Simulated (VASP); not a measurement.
# Ru (Fd-3m) in VASP: notebook

The runs below take Ru through single point, with r2SCAN.

All numbers are computed with VASP 6.6.1; they aren't measurements. Logs are shortened: lines on timing, memory, paths and dates and some standing lists are left out, and cuts for length are marked.

## (1) Starting point

The structure is cubic, space group Fd-3m (No. 227). The conventional cell has a = 5.164 Å, b = 5.164 Å, c = 5.164 Å, α = 90.00°, β = 90.00°, γ = 90.00°. Ru (site symmetry -43m) has 4 Ru at 2.24 Å as nearest neighbours.

This isn't the form of Ru at room conditions, which is hcp.

## (2) Single point, r2SCAN

POSCAR reads:

```
Ru
1.0
    0.0000000000      2.5818259214      2.5818259214
    2.5818259214      0.0000000000      2.5818259214
    2.5818259214      2.5818259214      0.0000000000
Ru
2
Direct
   -0.1250000000     -0.1250000000     -0.1250000000
    0.1250000000      0.1250000000      0.1250000000
```

INCAR.step1 reads:

```
  PREC = Accurate
  ENCUT = 520
  ISMEAR = -1
  SIGMA = 0.05
  LREAL = False
  LASPH = True
  NELM = 100
  NBANDS = 21
  GGA = PE
  ALGO = Normal
  EDIFF = 1E-4
  LWAVE = True
  LCHARG = False
```

INCAR.step2 reads:

```
  PREC = Accurate
  ENCUT = 520
  EDIFF = 1E-7
  ISMEAR = -1
  SIGMA = 0.05
  LREAL = False
  LASPH = True
  NELM = 100
  ALGO = Normal
  ISIF = 2
  LWAVE = False
  LCHARG = False
  METAGGA = R2SCAN
  LMIXTAU = True
  NBANDS = 21
  ISTART = 1
```

KPOINTS reads:

```
regular mesh
0
Gamma
  10 10 10
```

Potentials or basis: VASP PAW PBE potentials, release 64 (Ru_pv).

Started as:

```console
> cat potpaw_PBE.64/Ru_pv/POTCAR > POTCAR
> cp INCAR.step1 INCAR
> mpirun -np 1 vasp_std > vasp.out
> cp INCAR.step2 INCAR
> mpirun -np 1 vasp_std > vasp.out
```

OUTCAR:

```text
PREC = Accurate
   ENCUT = 520
   EDIFF = 1E-7
   ISMEAR = -1
   LREAL = False
   LASPH = True
   NELM = 100
   ISIF = 2
   METAGGA = R2SCAN
   ISTART = 1

 ion  position               nearest neighbor table
   1  0.875  0.875  0.875-   2 2.24   2 2.24   2 2.24   2 2.24
   2  0.125  0.125  0.125-   1 2.24   1 2.24   1 2.24   1 2.24

  LATTYP: Found a face centered cubic cell.
 ALAT       =     5.1636518428

  Lattice vectors:

 A1 = (   0.0000000000,   2.5818259214,   2.5818259214)
 A2 = (   2.5818259214,   0.0000000000,   2.5818259214)
 A3 = (   2.5818259214,   2.5818259214,   0.0000000000)

Analysis of symmetry for initial positions (statically):
=====================================================================
 Subroutine PRICEL returns:
 Original cell was already a primitive cell.

 Routine SETGRP: Setting up the symmetry group for a
 face centered cubic supercell.

 Subroutine GETGRP returns: Found 48 space group operations
 (whereof 12 operations were pure point group operations)
 out of a pool of 48 trial point group operations.

The static configuration has the point symmetry D_3d.
 The point group associated with its full space group is O_h .

Analysis of symmetry for dynamics (positions and initial velocities):
=====================================================================
 Subroutine PRICEL returns:
 Original cell was already a primitive cell.

 Routine SETGRP: Setting up the symmetry group for a
 face centered cubic supercell.

 Subroutine GETGRP returns: Found 48 space group operations
 (whereof 12 operations were pure point group operations)
 out of a pool of 48 trial point group operations.

The dynamic configuration has the point symmetry D_3d.
 The point group associated with its full space group is O_h .

 Subroutine INISYM returns: Found 48 space group operations
 (whereof 12 operations are pure point group operations),
 and found     1 'primitive' translations

----------------------------------------------------------------------------------------

                                     Primitive cell

  volume of cell :      34.4200

  direct lattice vectors                    reciprocal lattice vectors
     0.000000000  2.581825921  2.581825921    -0.193661391  0.193661391  0.193661391
     2.581825921  0.000000000  2.581825921     0.193661391 -0.193661391  0.193661391
     2.581825921  2.581825921  0.000000000     0.193661391  0.193661391 -0.193661391

  length of vectors
     3.651253234  3.651253234  3.651253234     0.335431369  0.335431369  0.335431369

  position of ions in fractional coordinates (direct lattice)
     0.875000000  0.875000000  0.875000000
     0.125000000  0.125000000  0.125000000

  ion indices of the primitive-cell ions
   primitive index   ion index
                 1           1
                 2           2

----------------------------------------------------------------------------------------

 KPOINTS: regular mesh

Automatic generation of k-mesh.
 Grid dimensions read from file:
 generate k-points for:   10   10   10

 Generating k-lattice:

  Cartesian coordinates                     Fractional coordinates (reciprocal lattice)
    -0.019366139  0.019366139  0.019366139     0.100000000  0.000000000  0.000000000
     0.019366139 -0.019366139  0.019366139     0.000000000  0.100000000  0.000000000
     0.019366139  0.019366139 -0.019366139     0.000000000  0.000000000  0.100000000

  Length of vectors
     0.033543137  0.033543137  0.033543137

  Shift w.r.t. Gamma in fractional coordinates (k-lattice)
     0.000000000  0.000000000  0.000000000

 Subroutine IBZKPT returns following result:
 ===========================================

 Found     47 irreducible k-points:

 Following reciprocal coordinates:
            Coordinates               Weight
  0.000000  0.000000  0.000000      1.000000
  0.100000  0.000000  0.000000      8.000000
  0.200000  0.000000  0.000000      8.000000
  0.300000  0.000000  0.000000      8.000000
  0.400000  0.000000  0.000000      8.000000
  0.500000  0.000000  0.000000      4.000000
[... 16 lines left out ...]
  0.300000  0.300000  0.000000      6.000000
  0.400000  0.300000  0.000000     24.000000
 [... further k-points ...]
   k-points           NKPTS =     47   k-points in BZ     NKDIM =     47   number of bands    NBANDS=     21
   number of dos      NEDOS =    301   number of ions     NIONS =      2
   total plane-waves  NPLWV =  21952
   dimension x,y,z NGX =    28 NGY =   28 NGZ =   28
   dimension x,y,z NGXF=    56 NGYF=   56 NGZF=   56
   ions per type =               2
   NGX,Y,Z   is equivalent  to a cutoff of  12.75, 12.75, 12.75 a.u.
   NGXF,Y,Z  is equivalent  to a cutoff of  25.50, 25.50, 25.50 a.u.
 SYSTEM =  unknown system
   PREC   = accura    normal or accurate (medium, high low for compatibility)
   ISTART =      1    job   : 0-new  1-cont  2-samecut
   ICHARG =      0    charge: 1-file 2-atom 10-const
   ISPIN  =      1    spin polarized calculation?
   LNONCOLLINEAR =      F non collinear calculations
   LSORBIT =      F    spin-orbit coupling
   LASPH  =      T    aspherical Exc in radial PAW
   ENCUT  =  520.0 eV  38.22 Ry    6.18 a.u.   6.79  6.79  6.79*2*pi/ulx,y,z
   NELM   =    100;   NELMIN=  2; NELMDL=  0     # of ELM steps
   EDIFF  = 0.1E-06   stopping-criterion for ELM
   LREAL  =      F    real-space projection
   EDIFFG = 0.1E-05   stopping-criterion for IOM
   NSW    =      0    number of steps for IOM
   IBRION =     -1    ionic relax: 0-MD 1-quasi-New 2-CG
   NFREE  =      0    steps in history (QN), initial steepest desc. (CG)
   ISIF   =      2    stress and relaxation
   ISYM   =      2    0-nonsym 1-usesym 2-fastsym
   POTIM  = 0.5000    time-step for ionic-motion
   TEBEG  =    0.0;   TEEND  =   0.0 temperature during run
   PSTRESS=    0.0 pullay stress
   NELECT =      28.0000    total number of electrons
   NUPDOWN=      -1.0000    fix difference up-down
   EMIN   =  10.00;   EMAX   =-10.00  energy-range for DOS
   EFERMI =   0.00;   METHOD = LEGACY
   ISMEAR =    -1;   SIGMA  =   0.05  broadening in eV -4-tet -1-fermi 0-gaus
   EFERMI_NEDOS =   21; number of points for ismear=-14 and -15
   IALGO  =     38    algorithm
   IMIX   =      4    mixing-type and parameters
     AMIX     =   0.40;   BMIX     =  1.00
     AMIX_MAG =   1.60;   BMIX_MAG =  1.00
  volume/ion in A,a.u.               =      17.21       116.14
  Fermi-wavevector in a.u.,A,eV,Ry     =   1.528236  2.887948 31.776497  2.335507
  Thomas-Fermi vector in A             =   2.636023
   LORBIT       =      0    0 simple, 1 ext, 2 COOP (PROOUT), +10 PAW based schemes
   METAGGA = R2SCAN    functional components
   LHFCALC =     F    Hartree Fock is set to
   AEXX    =    0.0000 exact exchange contribution
   IVDW    =     0    specifies the selected vdW correction
   LEPSILON=     F    determine dielectric tensor
   LRPA    =     F    only Hartree local field effects (RPA)
 non-spin polarized calculation
  energy-cutoff  :      520.00
  volume of cell :       34.42
 maximum number of plane-waves:       941
   NGX = 13   NGY = 13   NGZ = 13

 number of electron      27.9999989 magnetization

 Free energy of the ion-electron system (eV)
  ---------------------------------------------------
  ext. energy  EPLUGINS =         0.00000000
  ---------------------------------------------------
  free energy    TOTEN  =       -48.00370879 eV

  energy without entropy =      -47.99368633  energy(sigma->0) =      -47.99869756

 E-fermi :   9.2297     XC(G=0): -13.1293

 val. band max:        9.1887913379   @ k =   0.4000   0.3000   0.0000
 cond. band min:       9.2930887675   @ k =   0.3000   0.2000   0.1000
 fundamental gap:      0.1042974296
 Fermi energy:         9.2297121405

 k-point     1 :       0.0000    0.0000    0.0000
  band No.  band energies     occupation
      1     -35.8691      2.00000
      2     -35.8691      2.00000
      3     -35.8691      2.00000
      4     -34.4163      2.00000
      5     -34.4163      2.00000
      6     -34.4163      2.00000
[... 13 lines left out ...]
     20      23.0905      0.00000
     21      23.3825      0.00000

 k-point     2 :       0.1000    0.0000    0.0000
  band No.  band energies     occupation
      1     -35.8867      2.00000
      2     -35.8867      2.00000
      3     -35.8675      2.00000
      4     -34.4181      2.00000
      5     -34.3970      2.00000
      6     -34.3970      2.00000
[... 13 lines left out ...]
     20      21.6193      0.00000
     21      23.3870      0.00000

 k-point     3 :       0.2000    0.0000    0.0000
  band No.  band energies     occupation
      1     -35.9308      2.00000
      2     -35.9308      2.00000
      3     -35.8641      2.00000
      4     -34.4221      2.00000
      5     -34.3485      2.00000
      6     -34.3485      2.00000
[... 13 lines left out ...]
     20      19.6806      0.00000
     21      21.7637      0.00000

 k-point     4 :       0.3000    0.0000    0.0000
  band No.  band energies     occupation
      1     -35.9818      2.00000
      2     -35.9818      2.00000
      3     -35.8614      2.00000
      4     -34.4252      2.00000
      5     -34.2921      2.00000
      6     -34.2921      2.00000
[... 13 lines left out ...]
     20      18.3159      0.00000
     21      20.9681      0.00000

 k-point     5 :       0.4000    0.0000    0.0000
  band No.  band energies     occupation
      1     -36.0207      2.00000
      2     -36.0207      2.00000
      3     -35.8605      2.00000
      4     -34.4260      2.00000
      5     -34.2489      2.00000
      6     -34.2489      2.00000
[... 13 lines left out ...]
     20      18.3151      0.00000
     21      20.6787      0.00000

 k-point     6 :       0.5000    0.0000    0.0000
  band No.  band energies     occupation
      1     -36.0350      2.00000
      2     -36.0350      2.00000
      3     -35.8604      2.00000
      4     -34.4260      2.00000
      5     -34.2328      2.00000
      6     -34.2328      2.00000
[... 13 lines left out ...]
     20      18.3151      0.00000
     21      20.6037      0.00000

 k-point     7 :       0.1000    0.1000    0.0000
  band No.  band energies     occupation
      1     -35.9077      2.00000
      2     -35.9077      2.00000
      3     -35.8341      2.00000
      4     -34.4540      2.00000
      5     -34.3742      2.00000
      6     -34.3742      2.00000
[... 13 lines left out ...]
     20      21.6112      0.00000
     21      22.8198      0.00000
[... 291 lines left out ...]
      1     -36.1879      2.00000
      2     -36.0775      2.00000
      3     -35.6012      2.00000
      4     -34.6819      2.00000
      5     -34.1858      2.00000
      6     -34.0831      2.00000
[... 13 lines left out ...]
     20      18.3152      0.00000
     21      18.3175      0.00000

 k-point    21 :      -0.3000    0.2000    0.0000
  band No.  band energies     occupation
      1     -36.1655      2.00000
      2     -36.0353      2.00000
      3     -35.6557      2.00000
      4     -34.6267      2.00000
      5     -34.2325      2.00000
      6     -34.1066      2.00000
[... 13 lines left out ...]
     20      18.3154      0.00000
     21      18.3172      0.00000

 k-point    22 :      -0.2000    0.2000    0.0000
  band No.  band energies     occupation
      1     -36.1035      2.00000
      2     -35.9839      2.00000
      3     -35.7341      2.00000
      4     -34.5500      2.00000
      5     -34.2895      2.00000
      6     -34.1699      2.00000
[... 13 lines left out ...]
     20      18.3186      0.00000
     21      18.3246      0.00000

 k-point    23 :       0.3000    0.3000    0.0000
  band No.  band energies     occupation
      1     -36.1015      2.00000
      2     -36.1015      2.00000
      3     -35.5752      2.00000
      4     -34.7281      2.00000
      5     -34.1604      2.00000
      6     -34.1604      2.00000
[... 13 lines left out ...]
     20      18.3101      0.00000
     21      18.3347      0.00000

 k-point    24 :       0.4000    0.3000    0.0000
  band No.  band energies     occupation
      1     -36.1516      2.00000
      2     -36.1378      2.00000
      3     -35.4872      2.00000
      4     -34.8157      2.00000
      5     -34.1196      2.00000
      6     -34.1080      2.00000
[... 13 lines left out ...]
     20      17.3460      0.00000
     21      18.3166      0.00000

 [... further k-points ...]

------------------------ aborting loop because EDIFF is reached ----------------------------------------

  FORCE on cell =-STRESS in cart. coord.  units (eV):
  Direction    XX          YY          ZZ          XY          YZ          ZX
  --------------------------------------------------------------------------------------
  -------------------------------------------------------------------------------------
  Total        7.9348465      7.9348465      7.9348465      0.0000000     -0.0000000     -0.0000000
  in kB      369.3501216    369.3501216    369.3501216      0.0000000     -0.0000000     -0.0000000
  external PRESSURE =     369.3501216 kB  Pullay stress =       0.0000000 kB

 VOLUME and BASIS-vectors are now :
 -----------------------------------------------------------------------------
  energy-cutoff  :      520.00
  volume of cell :       34.42
      direct lattice vectors                 reciprocal lattice vectors
     0.000000000  2.581825921  2.581825921    -0.193661391  0.193661391  0.193661391
     2.581825921  0.000000000  2.581825921     0.193661391 -0.193661391  0.193661391
     2.581825921  2.581825921  0.000000000     0.193661391  0.193661391 -0.193661391

 POSITION                                       TOTAL-FORCE (eV/Angst)
 -----------------------------------------------------------------------------------
      4.51820      4.51820      4.51820         0.000000      0.000000      0.000000
      0.64546      0.64546      0.64546        -0.000000     -0.000000     -0.000000
 -----------------------------------------------------------------------------------
    total drift:                                0.000000     -0.000000     -0.000000

  FREE ENERGIE OF THE ION-ELECTRON SYSTEM (eV)
  ---------------------------------------------------
  free  energy   TOTEN  =       -48.0037087867 eV

  energy  without entropy=      -47.9936863346  energy(sigma->0) =      -47.99869756
```

Run time: 56 s. Hardware: 1 thread of Intel Xeon 6975P-C (Granite Rapids), shared host; peak memory 0.17 GiB.

What came out:

```
Free energy            : -48.0037 eV
Pressure               : 36.9 GPa
Band gap on the k mesh : none (metal or under the smearing width)
```

Caveat: the pressure on the cell as given is tens of GPa; the PAW data sets were made with another functional, which shifts forces and pressure a little.

(Part 1 of 2 ends here.)
